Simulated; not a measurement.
Te started on an O site in monoclinic HfO2, 96 atoms, charge 0 (first site at 0.464, 0.419, 0.580 in fractions of the cell)

All numbers come from an electronic-structure code (PAW, plane waves, no spin–orbit coupling) at the single k point (¼, ¼, ¼) without its symmetry partners. The atoms were relaxed with PBEsol in a fixed cell; other functionals are single points on those atoms unless said otherwise. The valence top and gap of the host come from its small cell on a dense mesh, with the band extrema sought between the mesh points, lined up by the mean potential, PBEsol gap 3.97 eV, HSE06 gap 5.67 eV.

Cell: a = 10.192 Å, b = 10.353 Å, c = 10.541 Å, α = 90.00°, β = 99.61°, γ = 90.00°.

Nearest atoms after relaxation, from the placed atom (for vacancies from the middle of the vacant sites): Hf at 2.56 Å, Hf at 2.59 Å, O at 2.67 Å, Hf at 2.79 Å, O at 2.83 Å, O at 2.86 Å, Hf at 2.87 Å, O at 2.87 Å.

Chemical potentials μ are those of reference phases of the elements at zero temperature by the same functional (the usual solids, diamond for C, grey Sn, and the molecules H2, N2, O2, F2, Cl2, Br2 and S8).

```
functional  E(defect) − E(host) − Σ nμ + q·E_VBM (eV)  monopole (eV)  alignment (eV)  formation energy at E_F = VBM (eV)  moment (μB)            wall time, shared host
    PBEsol                                       9.62           0.00            0.00                                9.62  0 (no spin)  66 s on NVIDIA H100 (relaxation)
     HSE06                                      10.29           0.00            0.00                               10.29  0 (no spin)              120 s on NVIDIA H100
```

HSE06 one-electron levels near the gap (the ten most localised at most), from the host's valence top:

```
level (eV)  spin  filling  atoms sharing it  element of the atom with most weight
     -0.29  both     2.00              43.5                                spread
     -0.26  both     2.00              31.6                                spread
     -0.22  both     2.00              34.6                                spread
     -0.08  both     2.00              17.2                                     O
     -0.03  both     2.00              21.2                                     O
      1.14  both     2.00               5.8                                    Te
      1.65  both     2.00               5.2                                    Te
      2.23  both     2.00               4.7                                    Te
      5.83  both     0.00              24.0                                    Hf
```

All elements are taken at their own reference at once; growth conditions shift these energies, within the limits that competing phases set.

One k point and a cell of this size can leave errors of several tenths of an eV in such numbers.
